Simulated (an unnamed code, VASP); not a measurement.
# One calculation of NiO, two programs

```xyz
2
Lattice="1.4899 0.8602 2.4329 -1.4899 0.8602 2.4329 0.0000 -1.7204 2.4329" Properties=species:S:1:pos:R:3 pbc="T T T"
Ni    1.4899    0.8602    2.4329
O     0.0000    0.0000    3.6494
```

Alike in both runs: functional PBE; k mesh 14 × 14 × 14; occupations gaussian, width 0.05 eV; no spin polarisation.

The unnamed code relaxed the structure, and its values are those at the end. VASP's run is a single point on that final structure, the one shown.

|  | VASP | unnamed code |
| --- | --- | --- |
| version | VASP 6.6.1 | unnamed code |
| potentials or method | VASP PAW PBE potentials, release 64 (Ni, O) | scalar-relativistic, plane waves, PAW |
| plane-wave cutoff (eV) | 520 | 420 |
| valence electrons in the cell | 16 | 24 |

|  | VASP | unnamed code | unnamed code less VASP |
| --- | --- | --- | --- |
| gap on the k mesh at the Fermi level (eV) | none | none | - |
| pressure (GPa) | -7.2 | -7.4 | -0.20 |

A gap of «none» marks a metal or a gap that the smearing closes. The two sets of potentials don't hold the same shells in valence. The unnamed code warned: «near_symmetry_operations_not_taken».

Caveats: the run has no spin polarisation; semilocal functionals often make such compounds metallic where correlation or magnetic order opens a gap, which also shifts bond lengths. Spin polarisation is off, so any magnetic state and its effect on volume and gap are missing.

Cost of the runs:

|  | unnamed code | VASP |
| --- | --- | --- |
| wall time | 7.7 s | not given |
| run on | 1 thread | 1 core |
| processor | Intel Xeon Platinum 8488C (Sapphire Rapids) | AMD EPYC 7R43 (Zen 3) |
| launch command | `dft run input.yaml --threads 1 --pin off --max-ram 2560MiB --backend cpu --events-out ev --progress --plain --runs-dir out` | `mpirun -np 1 vasp_std > vasp.out` |

Each time is that of a single run on a host shared with other jobs, which can slow it. The unnamed code's time covers its whole relaxation, of 2 steps. The unnamed code was a development build.
